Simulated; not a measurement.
This Be2Zn3O5 structure is the end of a relaxation. The cell was found from a structure generator's guess, not taken from experiment.

The calculation used an electronic-structure code, DFT PBE, scalar-relativistic, plane waves, PAW. Cutoff 420 eV, Γ-centred mesh, Gaussian smearing, no spin polarisation.

```cif
data_structure
_symmetry_space_group_name_H-M 'P 1'
_symmetry_Int_Tables_number 1
_cell_length_a 11.3829
_cell_length_b 11.3829
_cell_length_c 11.3829
_cell_angle_alpha 164.966
_cell_angle_beta 164.966
_cell_angle_gamma 21.324
_cell_volume 99.23
loop_
_atom_site_label
_atom_site_type_symbol
_atom_site_fract_x
_atom_site_fract_y
_atom_site_fract_z
_atom_site_occupancy
Be1 Be 0.40379 0.40379 0.00000 1
Be2 Be 0.59621 0.59621 0.00000 1
Zn1 Zn 0.19238 0.19238 0.00000 1
Zn2 Zn 0.80762 0.80762 0.00000 1
Zn3 Zn 0.00000 0.00000 0.00000 1
O1 O 0.75000 0.25000 0.50000 1
O2 O 0.36558 0.86558 0.50000 1
O3 O 0.94200 0.44200 0.50000 1
O4 O 0.55800 0.05800 0.50000 1
O5 O 0.13442 0.63442 0.50000 1
```

Energies over the elements count from the elements' standard structures at the same level (O₂ as a molecule), with no fitted energy shifts.

(1) What space group does it have?

(2) How far does it lie from the elements in energy?

(3) Is it a metal?

Results:

(1) I-4m2 (No. 119), with Be and Zn ordered on zinc blende sites. Conventional cell: a = 2.978 Å, c = 22.373 Å. Be has 4 O at 1.72 Å; Zn on a site of symmetry 2mm has 4 O at 1.97 Å; around Zn on a site of symmetry -4m2 lie 4 O at 1.98 Å; around O on a site of symmetry -4m2 lie 4 Zn at 1.97 Å; 2 more sites not described.

(2) −1.842 eV/atom. It lies below the elements, which doesn't yet make it stable against other compounds or structures.

(3) No, the gap on the 12×12×12 mesh is 1.78 eV.

The last run used a 12×12×12 mesh for its 10-atom cell and Gaussian smearing of 0.02 eV. Kohn–Sham gaps at this level usually fall short of measured ones. This cell was reached by moving the atoms of another relaxed cell at random and relaxing again, last within the group found; it had no such test of its own.

Wall-clock times with 10 atoms in the input, where recorded: PBE single point, 8.1 s; PBE cell relaxation, 88 s. They ran on 4 threads of Intel Xeon at 2.7 GHz. Launch command: `dft run input.yaml --threads 4 --pin off --max-ram 8192MiB --backend cpu --events-out ev --progress --plain --runs-dir out`. Each time covers all that its run computed. The hosts were shared, so the times are rough. The program was a development build.
